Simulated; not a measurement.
# 192-atom supercell of fluorite CaF2, part 2 of 3

unnamed code, PAW. The steps go on from the part before.

### 3 HSE06 on the same atoms

The input, in.yaml:

```yaml
crystal:
  lattice:
    - [0.000000, 10.842676, 10.842676]
    - [10.842676, 0.000000, 10.842676]
    - [10.842676, 10.842676, 0.000000]
  atoms:
    - { symbol: F, position: [0.437500, 0.187500, 0.187500] }
    - { symbol: F, position: [0.937500, 0.187500, 0.187500] }
    - { symbol: F, position: [0.187500, 0.437500, 0.437500] }
    - { symbol: F, position: [0.437500, 0.687500, 0.187500] }
    # ... 188 atom lines left out here ...
kpoints:
  mp_grid: { grid: [1, 1, 1] }
hamiltonian:
  xc: hse06
scf:
  occupations: { method: fermi_dirac, width: 0.01 }
output:
  forces: true
  eigenvalues: true
  populations: true
  eigenstates: { kpoints: [[0, 0, 0]], e_range: [-6.0, 6.0], localisation: true }
```

Log:

```text
Pseudopotentials: kind: paw
Functional definition: HSE06
  parameter a = 0.25
  parameter omega = 0.11/bohr
  exchange = pbe_x - a*pbe_x_sr(omega) + a*exact_x_sr(omega)
  correlation = pbe_c
Crystal: 192 atoms, lattice volume = 2549.409 Å³
Basis set: ecut = 420 eV, 49805 PW (Γ), exchange–correlation on 216×216×216 points (8 copies of the dense FFT grid, shifted against one another)
Bands: 960, of which v1, the nominal top of the filled ones, is band 768 counted from 1 (767 counted from 0)
Symmetry: 3072 space group operations
Space group: Fm-3m (ITA 225), of the structure as read, at distance tolerance 1.4e-4 Å
k-points: 1
Non-local potential: F, projectors of the file, l = 0: 2, l = 1: 2, l = 2: 1
Non-local potential: Ca, projectors of the file, l = 0: 3, l = 1: 2, l = 2: 2
PAW form: soft (Blöchl's): semilocal exchange-correlation on the pseudo side does not see the compensation charge
PAW frozen core: F, regenerated for the run's functional, and the local potential with it (the file was generated under x = pbe(κ = 0.804, μ = 0.2195149727645171), c = pbe(β = 0.06672455060314922))
PAW frozen core: Ca, regenerated for the run's functional, and the local potential with it (the file was generated under x = pbe(κ = 0.804, μ = 0.2195149727645171), c = pbe(β = 0.06672455060314922))
PAW one-centre angular grid: F, 110 points (default); XC on 64 Gauss nodes
PAW one-centre angular grid: Ca, 110 points (default); XC on 64 Gauss nodes
Initial density: superposition of atomic densities (neutral atoms: chi_scale 0, normalization atom), corrected by the library's trained network
Initial wavefunctions: pseudopotential atomic-orbital guess
Functional: x = pbe(κ = 0.804, μ = 0.2195149727645171), c = pbe(β = 0.06672455060314922), warm-up for x = pbe(κ = 0.804, μ = 0.2195149727645171) + 0.25 (exact − pbe) at short range (hse, ω = 0.20786987370883472 Å⁻¹), c = pbe(β = 0.06672455060314922); HSE06 as pw.x's `hse` composes it (authors' and Libxc's form: `xc: wpbeh`)
SCF iter   1: F=—  HF=-220146.241906 eV  |F-HF|=—  |Δ(HF+E_count)|=         —  Δρ=6.34e-4  dr2=4.35e-3  ethr=1.77e-3  ⟨swp⟩=13.0  Hψ=7218  notcnv=0
preconditioner: auto → none  [insulator: Δε(μ)=7.443 eV  Ē_g=18.260 eV  σ=0.010 eV  W_gap=1.00  n_scr=644 (ndim 8)  ℏωp=27.6 eV  f_vac=0.112  D(μ)=0.00/eV (n_scr^D=0)]
SCF iter   2: F=-220146.264357 eV  HF=-220146.258701 eV  |F-HF|=5.66e-3  |Δ(HF+E_count)|=   1.68e-2  Δρ=2.57e-4  dr2=4.51e-4  ethr=2.83e-7  ⟨swp⟩=20.0  Hψ=4188  notcnv=9
SCF 1 stopped early in 2 iterations: F = -220146.264357 eV  dr2 = 4.51e-4
Initial density: handed on by an earlier stage of this run
Initial wavefunctions: those handed on with the density
Functional: x = pbe(κ = 0.804, μ = 0.2195149727645171) + 0.25 (exact − pbe) at short range (hse, ω = 0.20786987370883472 Å⁻¹), c = pbe(β = 0.06672455060314922); HSE06 as pw.x's `hse` composes it (authors' and Libxc's form: `xc: wpbeh`)
Exchange kernel: α = 0.2500, screened, ω = 0.2079 Å⁻¹, Wigner–Seitz truncation, v(0) = 1020.1825 eV·Å³, q-mesh 1×1×1, nearest image of the exchange supercell L = 15.33 Å, pair-density grid 72×72×72, without the augmentation charges, whose exchange is taken in its separable form (sized by the pseudopotential files, 90×90×90 at the most), smooth part of the exact exchange by density-matrix convoluti [...]
Frozen-core exchange: fock
SCF iter   1: F=—  HF=-220183.635606 eV  |F-HF|=—  |Δ(HF+E_count)|=         —  Δρ=9.41e-3  dr2=2.78e0  ethr=2.93e-7  ⟨swp⟩=13.0  Hψ=5288  notcnv=0
preconditioner: auto → none  [insulator: Δε(μ)=9.671 eV  Ē_g=21.444 eV  σ=0.010 eV  W_gap=1.00  n_scr=644 (ndim 8)  ℏωp=27.6 eV  f_vac=0.112  D(μ)=0.00/eV (n_scr^D=0)]
SCF iter   2: F=—  HF=-220182.750268 eV  |F-HF|=—  |Δ(HF+E_count)|=   8.85e-1  Δρ=6.36e-3  dr2=3.27e-1  ethr=2.93e-7  ⟨swp⟩=8.0  Hψ=4629  notcnv=0
SCF iter   3: F=—  HF=-220183.266556 eV  |F-HF|=—  |Δ(HF+E_count)|=   5.16e-1  Δρ=2.42e-3  dr2=1.13e-1  ethr=2.93e-7  ⟨swp⟩=7.0  Hψ=4278  notcnv=0
SCF iter   4: F=—  HF=-220183.223014 eV  |F-HF|=—  |Δ(HF+E_count)|=   4.35e-2  Δρ=9.40e-4  dr2=1.31e-2  ethr=2.93e-7  ⟨swp⟩=5.0  Hψ=3506  notcnv=0
iter 5 solved again at ethr=8.60e-10 eV; its pass at ethr=2.93e-7 eV (dr2=1.32e-5 eV) is discarded
SCF iter   5: F=—  HF=-220183.218439 eV  |F-HF|=—  |Δ(HF+E_count)|=   4.58e-3  Δρ=3.99e-5  dr2=1.92e-3  ethr=8.60e-10  ⟨swp⟩=5.0  Hψ=5682  notcnv=0
SCF iter   6: F=—  HF=-220183.243174 eV  |F-HF|=—  |Δ(HF+E_count)|=   2.47e-2  Δρ=6.10e-4  dr2=6.28e-3  ethr=8.60e-10  ⟨swp⟩=9.0  Hψ=4562  notcnv=0
SCF iter   7: F=-220183.240972 eV  HF=-220183.240973 eV  |F-HF|=8.47e-7  |Δ(HF+E_count)|=   2.20e-3  Δρ=1.27e-5  dr2=2.06e-5  ethr=8.60e-10  ⟨swp⟩=7.0  Hψ=4175  notcnv=0
SCF 2 stopped early in 7 iterations: F = -220183.240972 eV  dr2 = 2.06e-5
hybrid outer 1: dexx = +7.048e-1 eV, tail = 7.52e-4 eV
SCF iter   1: F=—  HF=-220183.240227 eV  |F-HF|=—  |Δ(HF+E_count)|=         —  Δρ=7.98e-5  dr2=1.05e-4  ethr=2.45e-7  ⟨swp⟩=10.0  Hψ=2809  notcnv=0
preconditioner: auto → none  [insulator: Δε(μ)=9.514 eV  Ē_g=21.271 eV  σ=0.010 eV  W_gap=1.00  n_scr=644 (ndim 8)  ℏωp=27.6 eV  f_vac=0.131  D(μ)=0.00/eV (n_scr^D=0)]
SCF iter   2: F=—  HF=-220183.240195 eV  |F-HF|=—  |Δ(HF+E_count)|=   3.19e-5  Δρ=1.69e-5  dr2=2.50e-6  ethr=6.39e-9  ⟨swp⟩=3.0  Hψ=2197  notcnv=0
SCF iter   3: F=—  HF=-220183.240206 eV  |F-HF|=—  |Δ(HF+E_count)|=   1.01e-5  Δρ=7.09e-6  dr2=6.60e-7  ethr=8.89e-11  ⟨swp⟩=8.0  Hψ=3476  notcnv=0
SCF iter   4: F=-220183.240205 eV  HF=-220183.240205 eV  |F-HF|=4.48e-9  |Δ(HF+E_count)|=   2.45e-7  Δρ=5.13e-7  dr2=8.09e-9  ethr=3.99e-11  ⟨swp⟩=4.0  Hψ=2290  notcnv=0
SCF 3 converged in 4 iterations: F = -220183.240205 eV  dr2 = 8.09e-9
  Residual-converged pass: ⟨swp⟩=2.0  Hψ=1676  notcnv=0  max |occ|·‖R‖ = 6.0e-6 eV (tolerance 6.7e-6 eV)  dr2=9.56e-9  dr2_onsite=2.44e-10  max |Δocc| = 0.0e0
[... from here the SCF cycle lines were not kept, up to the last twenty ...]
hybrid outer 2: dexx = +1.123e-5 eV, tail = 1.59e-7 eV, Δε = 1.09e-3 eV (about 1.65e-5 eV left of the loop's levels)
NSCF: frozen V_eff on 1 k-points
hybrid SCF converged: 2 outer / 11 inner (+2 warm-up), last move |dexx| = 1.12e-5 eV, tail = 1.59e-7 eV
Stability not checked: this state was not tested for a lower state beside it, because the functional holds exact exchange (a hybrid, or Hartree-Fock), whose exchange loop this test does not read (fock_operator; see scf.lower_state_search)
Free energy (F): -220183.240207 eV
Harris-Foulkes:  -220183.240207 eV  (|F-HF|=4.48e-9)
Internal energy: -220183.240207 eV  (E = F + TS)
E sigma→0 (E₀):  -220183.240207 eV
Fermi energy:    6.691507 eV
--- Per-component energies (eV) ---
  E_band       = -14975.232539
  E_kinetic    = 44710.638806
  E_local      = -113449.024662  (includes V_loc(G=0)·N_el)
  E_nonlocal   = 13257.994203
  E_hartree    = 40497.834966
  E_xc         = -15309.532483
  E_vxc        = -19228.822193  (∫ρ·V_xc dr)
  E_exx        = -5281.586510  (= α·E_x^exact, valence–valence)
  E_paw        = -79275.170334  (= ΣΔE_a)
  E_vpaw       = -10698.803935  (= ΣTr[D̂ρ^β])
  E_aug_tail   = 0.262159  (compensation charges beyond the density's cutoff)
  E_ewald      = -105321.048480
  E_core_change = -13.607753  (= ΣΔE_core)
  E_smearing   = -0.000000  (= −TS)
  E_closure    = -0.000118  (closes the sum)
  Σ components = -220183.240207   (vs F -220183.240207, Δ=2.91e-11)
--- Forces (eV/Å), atoms counted from 1 ---
  atom   1  F     -0.00000000     0.00000000    -0.00000000
  atom   2  F     -0.00000000     0.00000000     0.00000000
  atom   3  F     -0.00000000     0.00000000    -0.00000000
  atom   4  F     -0.00000000     0.00000000     0.00000000
  atom   5  F     -0.00000000     0.00000000    -0.00000000
  atom   6  F      0.00000000     0.00000000     0.00000000
  atom   7  F      0.00000000     0.00000000     0.00000000
  atom   8  F     -0.00000000     0.00000000     0.00000000
  atom   9  F      0.00000000     0.00000000    -0.00000000
  atom  10  F      0.00000000     0.00000000     0.00000000
  atom  11  F     -0.00000000     0.00000000    -0.00000000
  atom  12  F     -0.00000000     0.00000000     0.00000000
  atom  13  F      0.00000000     0.00000000     0.00000000
  atom  14  F     -0.00000000    -0.00000000     0.00000000
  atom  15  F     -0.00000000    -0.00000000     0.00000000
  atom  16  F     -0.00000000     0.00000000     0.00000000
  atom  17  F     -0.00000000     0.00000000    -0.00000000
  atom  18  F     -0.00000000     0.00000000    -0.00000000
  atom  19  F      0.00000000     0.00000000     0.00000000
  atom  20  F     -0.00000000     0.00000000     0.00000000
  atom  21  F      0.00000000     0.00000000     0.00000000
  atom  22  F     -0.00000000     0.00000000    -0.00000000
  atom  23  F     -0.00000000     0.00000000    -0.00000000
  atom  24  F      0.00000000     0.00000000     0.00000000
  atom  25  F     -0.00000000     0.00000000    -0.00000000
  atom  26  F      0.00000000     0.00000000     0.00000000
  atom  27  F      0.00000000    -0.00000000     0.00000000
  atom  28  F     -0.00000000     0.00000000     0.00000000
  atom  29  F     -0.00000000     0.00000000    -0.00000000
  atom  30  F     -0.00000000     0.00000000    -0.00000000
  atom  31  F     -0.00000000     0.00000000     0.00000000
  atom  32  F      0.00000000    -0.00000000     0.00000000
  atom  33  F     -0.00000000     0.00000000    -0.00000000
  atom  34  F     -0.00000000     0.00000000    -0.00000000
  atom  35  F     -0.00000000     0.00000000     0.00000000
  atom  36  F      0.00000000     0.00000000    -0.00000000
  atom  37  F      0.00000000     0.00000000     0.00000000
  atom  38  F     -0.00000000     0.00000000     0.00000000
  atom  39  F     -0.00000000     0.00000000    -0.00000000
  atom  40  F     -0.00000000     0.00000000    -0.00000000
  atom  41  F     -0.00000000     0.00000000     0.00000000
  atom  42  F     -0.00000000    -0.00000000     0.00000000
  atom  43  F     -0.00000000     0.00000000     0.00000000
  atom  44  F     -0.00000000     0.00000000    -0.00000000
  atom  45  F      0.00000000     0.00000000    -0.00000000
  atom  46  F     -0.00000000     0.00000000    -0.00000000
  atom  47  F     -0.00000000     0.00000000     0.00000000
  atom  48  F     -0.00000000     0.00000000    -0.00000000
  atom  49  F     -0.00000000     0.00000000     0.00000000
  atom  50  F     -0.00000000     0.00000000     0.00000000
  atom  51  F     -0.00000000     0.00000000    -0.00000000
  atom  52  F     -0.00000000     0.00000000    -0.00000000
  atom  53  F     -0.00000000    -0.00000000     0.00000000
  atom  54  F      0.00000000     0.00000000     0.00000000
  atom  55  F     -0.00000000     0.00000000     0.00000000
  atom  56  F      0.00000000     0.00000000     0.00000000
  atom  57  F     -0.00000000     0.00000000    -0.00000000
  atom  58  F     -0.00000000    -0.00000000     0.00000000
  atom  59  F     -0.00000000     0.00000000     0.00000000
  atom  60  F     -0.00000000     0.00000000     0.00000000
  atom  61  F     -0.00000000     0.00000000    -0.00000000
  atom  62  F     -0.00000000     0.00000000     0.00000000
  atom  63  F      0.00000000     0.00000000     0.00000000
  atom  64  F     -0.00000000     0.00000000    -0.00000000
  atom  65  F     -0.00000000     0.00000000    -0.00000000
  atom  66  F      0.00000000     0.00000000     0.00000000
  atom  67  F      0.00000000     0.00000000     0.00000000
  atom  68  F     -0.00000000     0.00000000    -0.00000000
  atom  69  F     -0.00000000     0.00000000    -0.00000000
  atom  70  F      0.00000000     0.00000000     0.00000000
  atom  71  F     -0.00000000     0.00000000     0.00000000
  atom  72  F     -0.00000000     0.00000000    -0.00000000
  atom  73  F     -0.00000000    -0.00000000    -0.00000000
  atom  74  F     -0.00000000     0.00000000    -0.00000000
  atom  75  F     -0.00000000     0.00000000     0.00000000
  atom  76  F     -0.00000000     0.00000000     0.00000000
  atom  77  F     -0.00000000     0.00000000     0.00000000
  atom  78  F      0.00000000     0.00000000     0.00000000
  atom  79  F     -0.00000000     0.00000000     0.00000000
  atom  80  F      0.00000000     0.00000000    -0.00000000
  atom  81  F     -0.00000000     0.00000000    -0.00000000
  atom  82  F     -0.00000000     0.00000000     0.00000000
  atom  83  F     -0.00000000     0.00000000     0.00000000
  atom  84  F      0.00000000    -0.00000000    -0.00000000
  atom  85  F     -0.00000000     0.00000000    -0.00000000
  atom  86  F     -0.00000000    -0.00000000     0.00000000
  atom  87  F     -0.00000000    -0.00000000    -0.00000000
  atom  88  F     -0.00000000     0.00000000     0.00000000
  atom  89  F     -0.00000000     0.00000000     0.00000000
  atom  90  F     -0.00000000     0.00000000    -0.00000000
  atom  91  F     -0.00000000     0.00000000     0.00000000
  atom  92  F     -0.00000000     0.00000000     0.00000000
  atom  93  F     -0.00000000     0.00000000     0.00000000
  atom  94  F     -0.00000000     0.00000000     0.00000000
  atom  95  F     -0.00000000     0.00000000     0.00000000
  atom  96  F      0.00000000     0.00000000    -0.00000000
  atom  97  F     -0.00000000    -0.00000000     0.00000000
  atom  98  F      0.00000000     0.00000000    -0.00000000
  atom  99  F     -0.00000000     0.00000000     0.00000000
  atom 100  F     -0.00000000     0.00000000    -0.00000000
  atom 101  F     -0.00000000     0.00000000    -0.00000000
  atom 102  F     -0.00000000     0.00000000     0.00000000
  atom 103  F     -0.00000000     0.00000000     0.00000000
  atom 104  F     -0.00000000     0.00000000     0.00000000
  atom 105  F      0.00000000     0.00000000     0.00000000
  atom 106  F     -0.00000000     0.00000000     0.00000000
  atom 107  F     -0.00000000     0.00000000     0.00000000
  atom 108  F      0.00000000     0.00000000     0.00000000
  atom 109  F     -0.00000000     0.00000000    -0.00000000
  atom 110  F     -0.00000000     0.00000000     0.00000000
  atom 111  F      0.00000000     0.00000000    -0.00000000
  atom 112  F     -0.00000000     0.00000000     0.00000000
  atom 113  F     -0.00000000     0.00000000     0.00000000
  atom 114  F     -0.00000000     0.00000000    -0.00000000
  atom 115  F     -0.00000000     0.00000000    -0.00000000
  atom 116  F      0.00000000     0.00000000     0.00000000
  atom 117  F     -0.00000000     0.00000000    -0.00000000
  atom 118  F     -0.00000000     0.00000000     0.00000000
  atom 119  F      0.00000000     0.00000000     0.00000000
  atom 120  F     -0.00000000     0.00000000    -0.00000000
  atom 121  F     -0.00000000     0.00000000    -0.00000000
  atom 122  F     -0.00000000     0.00000000     0.00000000
  atom 123  F     -0.00000000     0.00000000     0.00000000
  atom 124  F      0.00000000     0.00000000     0.00000000
  atom 125  F     -0.00000000     0.00000000     0.00000000
  atom 126  F     -0.00000000     0.00000000     0.00000000
  atom 127  F     -0.00000000     0.00000000    -0.00000000
  atom 128  F     -0.00000000     0.00000000     0.00000000
  atom 129  Ca     0.00000000    -0.00000000    -0.00000000
  atom 130  Ca     0.00000000    -0.00000000     0.00000000
  atom 131  Ca     0.00000000     0.00000000     0.00000000
  atom 132  Ca    -0.00000000     0.00000000     0.00000000
  atom 133  Ca    -0.00000000    -0.00000000     0.00000000
  atom 134  Ca     0.00000000     0.00000000     0.00000000
  atom 135  Ca     0.00000000     0.00000000     0.00000000
  atom 136  Ca    -0.00000000    -0.00000000     0.00000000
  atom 137  Ca     0.00000000     0.00000000     0.00000000
  atom 138  Ca     0.00000000    -0.00000000    -0.00000000
  atom 139  Ca     0.00000000    -0.00000000     0.00000000
  atom 140  Ca     0.00000000    -0.00000000     0.00000000
  atom 141  Ca     0.00000000    -0.00000000     0.00000000
  atom 142  Ca    -0.00000000    -0.00000000    -0.00000000
  atom 143  Ca    -0.00000000    -0.00000000    -0.00000000
  atom 144  Ca    -0.00000000     0.00000000     0.00000000
  atom 145  Ca    -0.00000000     0.00000000     0.00000000
  atom 146  Ca     0.00000000    -0.00000000     0.00000000
  atom 147  Ca    -0.00000000     0.00000000     0.00000000
  atom 148  Ca     0.00000000    -0.00000000     0.00000000
  atom 149  Ca     0.00000000     0.00000000     0.00000000
  atom 150  Ca     0.00000000    -0.00000000     0.00000000
  atom 151  Ca     0.00000000    -0.00000000     0.00000000
  atom 152  Ca     0.00000000     0.00000000    -0.00000000
  atom 153  Ca     0.00000000    -0.00000000     0.00000000
  atom 154  Ca     0.00000000    -0.00000000     0.00000000
  atom 155  Ca     0.00000000    -0.00000000     0.00000000
  atom 156  Ca     0.00000000     0.00000000    -0.00000000
  atom 157  Ca     0.00000000     0.00000000     0.00000000
  atom 158  Ca     0.00000000    -0.00000000    -0.00000000
  atom 159  Ca     0.00000000     0.00000000     0.00000000
  atom 160  Ca     0.00000000    -0.00000000    -0.00000000
  atom 161  Ca     0.00000000     0.00000000     0.00000000
  atom 162  Ca    -0.00000000     0.00000000     0.00000000
  atom 163  Ca     0.00000000     0.00000000     0.00000000
  atom 164  Ca     0.00000000     0.00000000     0.00000000
  atom 165  Ca     0.00000000     0.00000000    -0.00000000
  atom 166  Ca     0.00000000     0.00000000     0.00000000
  atom 167  Ca     0.00000000    -0.00000000    -0.00000000
  atom 168  Ca     0.00000000     0.00000000    -0.00000000
  atom 169  Ca     0.00000000    -0.00000000     0.00000000
  atom 170  Ca     0.00000000     0.00000000     0.00000000
  atom 171  Ca     0.00000000    -0.00000000     0.00000000
  atom 172  Ca    -0.00000000    -0.00000000     0.00000000
  atom 173  Ca     0.00000000     0.00000000    -0.00000000
  atom 174  Ca     0.00000000     0.00000000     0.00000000
  atom 175  Ca     0.00000000     0.00000000    -0.00000000
  atom 176  Ca     0.00000000    -0.00000000    -0.00000000
  atom 177  Ca     0.00000000    -0.00000000     0.00000000
  atom 178  Ca    -0.00000000     0.00000000     0.00000000
  atom 179  Ca     0.00000000    -0.00000000     0.00000000
  atom 180  Ca     0.00000000     0.00000000    -0.00000000
  atom 181  Ca    -0.00000000    -0.00000000     0.00000000
  atom 182  Ca     0.00000000    -0.00000000     0.00000000
  atom 183  Ca     0.00000000    -0.00000000    -0.00000000
  atom 184  Ca    -0.00000000    -0.00000000     0.00000000
  atom 185  Ca     0.00000000     0.00000000    -0.00000000
  atom 186  Ca     0.00000000     0.00000000     0.00000000
  atom 187  Ca     0.00000000     0.00000000    -0.00000000
  atom 188  Ca     0.00000000     0.00000000    -0.00000000
  atom 189  Ca    -0.00000000    -0.00000000     0.00000000
  atom 190  Ca     0.00000000    -0.00000000    -0.00000000
  atom 191  Ca     0.00000000    -0.00000000    -0.00000000
  atom 192  Ca     0.00000000    -0.00000000    -0.00000000
  max |Σ_I F_I| component: 1.10e-22 eV/Å
--- Band table (eV) ---
  k-point 0: bands = [... 756 lower levels ..., "1.7092", "1.7092", "1.7092", "1.8307", "1.8307", "1.8307", "1.8307", "1.8307", "1.8307", "1.9295", "1.9295", "1.9295", "11.4425", "12.4531", "12.4531", "12.4531", "12.7967", "12.7967", "12.7967", "12.7967", "12.7967", "12.7967", "12.7967", "12.7967", ... 180 higher levels ...]
--- Löwdin populations: 192 sites ---
  site symbol       q [e]
     0      F      7.7926
     1      F      7.7926
[... 190 atoms left out ...]
  spilling = 0.007137 (of n_electrons = 1536.000000)
```

Run time: 4.4 min. Hardware: 1 × data-centre GPU with 8 threads, shared host; peak host memory 12 GiB.

Top filled level 1.929 eV, lowest empty level 11.443 eV: 9.51 eV apart at the Γ point alone.

The states next to the gap (eigenstates.tsv), from the top filled level:

```
level (eV)  spin  filling  atoms sharing it  main element  its share  largest atom
     -0.10  both     2.00             112.6             F       0.99             –
     -0.10  both     2.00             114.6             F       0.99             –
     -0.10  both     2.00             116.8             F       0.99             –
     -0.10  both     2.00             126.5             F       0.99             –
      0.00  both     2.00             130.6             F       0.99             –
      0.00  both     2.00             130.6             F       0.99             –
      0.00  both     2.00             130.6             F       0.99             –
      9.51  both     0.00             183.0             F       0.77             –
```

[end of part 2 of 3]
